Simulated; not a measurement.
The elements of this relaxed trial crystal are hidden behind letters.

```
lattice vectors (Å)
   3.6040    0.0000    0.0000
  -1.8020    3.1212    0.0000
   0.0000    0.0000    6.0346
fractional positions
X 0.0000 0.0000 0.0000
Z 0.0000 0.0000 0.5000
Q 0.3333 0.6667 0.8104
Q 0.3333 0.6667 0.1896
Q 0.6667 0.3333 0.8104
Q 0.6667 0.3333 0.1896
```

The calculation used DFT PBE, scalar-relativistic, plane waves, PAW. The final run on the 6-atom cell used 420 eV, a Γ-centred 12×12×6 mesh, 0.10 eV smearing and collinear spin.

```
Space group                                : P6/mmm (No. 191)
Conventional cell                          : a = 3.604 Å, c = 6.035 Å
Volume per atom                            : 11.31 Å³
Density                                    : 8.98 g/cm³
Formation energy                           : −0.06 eV/atom
Gap on the 12×12×6 mesh of the 6-atom cell : 0 eV (a metal)
Net moment per atom                        : 0.12 μB
```

Energies are uncorrected and count from the elements' standard states at the same level.

Q: X is a d-block element of period 5, Z is a p-block element of period 6 and Q is a p-block element of period 2. Which elements are they?

A: X = Mo, Z = Pb, Q = O, so the formula is MoPbO4. Density times volume gives a mean mass of 8.98 × 11.31/1.6605 = 61.2 u per atom, and this set has 61.2 u. Around Mo lie 12 O at 2.37 Å and 2 Pb at 3.02 Å; around Pb lie 12 O at 2.80 Å and 2 Mo at 3.02 Å; around O lie 3 O at 2.08 Å, 1 O at 2.29 Å, 3 Mo at 2.37 Å and 3 Pb at 2.80 Å. Other sets within the hints have nearly the same mass, so mass alone doesn't settle it; this one was computed.

Spin–orbit coupling, which can matter for Pb, is left out. The magnetic state reached may not be the lowest. A structure relaxed within its symmetry needn't be a true minimum. Another cell of MoPbO4 relaxed alike but without spin, in F-43m, lies 1.70 eV/atom lower, so this cell isn't the stable form at this level.

Wall times with 6 atoms in the input, where recorded: PBE single point, 13 s; PBE cell relaxation (3 runs), 18 s to 1.9 min each. They ran on one thread of AMD EPYC 7R43 (Zen 3). Launch command: `dft run input.yaml --threads 1 --pin off --max-ram 2560MiB --backend cpu --events-out ev --progress --plain --runs-dir out`. The times give a sense of scale, and aren't a controlled comparison. The hosts were shared, and the program was a development build.
